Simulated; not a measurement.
# MgHOF — Mg-25 NMR of the central transition

Cell: a COD entry, its atoms then relaxed with PBE in this cell.

```cif
data_MgHOF
_symmetry_space_group_name_H-M 'Pnma'
_symmetry_Int_Tables_number 62
_cell_length_a 10.1299
_cell_length_b 3.0723
_cell_length_c 4.6760
_cell_angle_alpha 90.000
_cell_angle_beta 90.000
_cell_angle_gamma 90.000
loop_
_atom_site_label
_atom_site_type_symbol
_atom_site_symmetry_multiplicity
_atom_site_Wyckoff_symbol
_atom_site_fract_x
_atom_site_fract_y
_atom_site_fract_z
Mg Mg 4 c 0.1321 0.7500 0.5120
H H 4 c 0.9320 0.7500 0.9183
O O 4 c 0.4513 0.7500 0.7848
F F 4 c 0.2053 0.2500 0.7575
```

One atom of each set is listed.

The numbers come from a DFT calculation (LDA, plane waves and PAW, scalar-relativistic, 420 eV cutoff, Γ-centred 3×7×5 k-points, Fermi–Dirac smearing 0.02 eV).

Mg-25 has I = 5/2 and Q = 199.4 mb (Pyykkö 2018); at 23.5 T its Larmor frequency is ν₀ = 61.3 MHz. Only the quadrupole interaction is simulated: positions count from each site's isotropic chemical shift, and J coupling is left out, as are shift anisotropy and dipolar coupling, which fast spinning averages.

**Question.** Simulate the second-order pattern (fast magic-angle spinning, Gaussian broadening 0.03 kHz) of site Mg (3 F at 2.03–2.06 Å, 3 O at 2.05–2.06 Å).

**Answer.** The calculation gives C_Q = -2.11 MHz and η = 0.70, so ν_Q = 0.317 MHz and the centre of gravity lies at -8.29 ppm (-0.508 kHz).

```tsv
offset (kHz)	height
-1.248	0
-1.214	0
-1.181	4
-1.147	8
-1.114	8
-1.080	8
-1.046	10
-1.013	19
-0.979	21
-0.946	22
-0.912	23
-0.879	24
-0.845	26
-0.811	27
-0.778	29
-0.744	31
-0.711	34
-0.677	40
-0.643	82
-0.610	100
-0.576	77
-0.543	72
-0.509	72
-0.476	81
-0.442	88
-0.408	68
-0.375	58
-0.341	52
-0.308	47
-0.274	44
-0.241	41
-0.207	39
-0.173	37
-0.140	35
-0.106	34
-0.073	32
-0.039	29
-0.006	9
0.028	0
0.062	0
```

At this cell the principal stresses reach 5 GPa in size with LDA, which can matter for small gradients. The largest force is 0.6 eV/Å, so the atoms aren't at the calculated equilibrium and relaxing them would move these values.

Run time: the run behind this (16 atoms in its input) took 15 s (wall time) on one thread of Arm Neoverse V2. Command: `dft run input.yaml --threads 1 --pin off --max-ram 2560MiB --backend cpu --events-out ev --progress --plain --runs-dir out`. The host was shared, so the time is rough. The program was a development build.
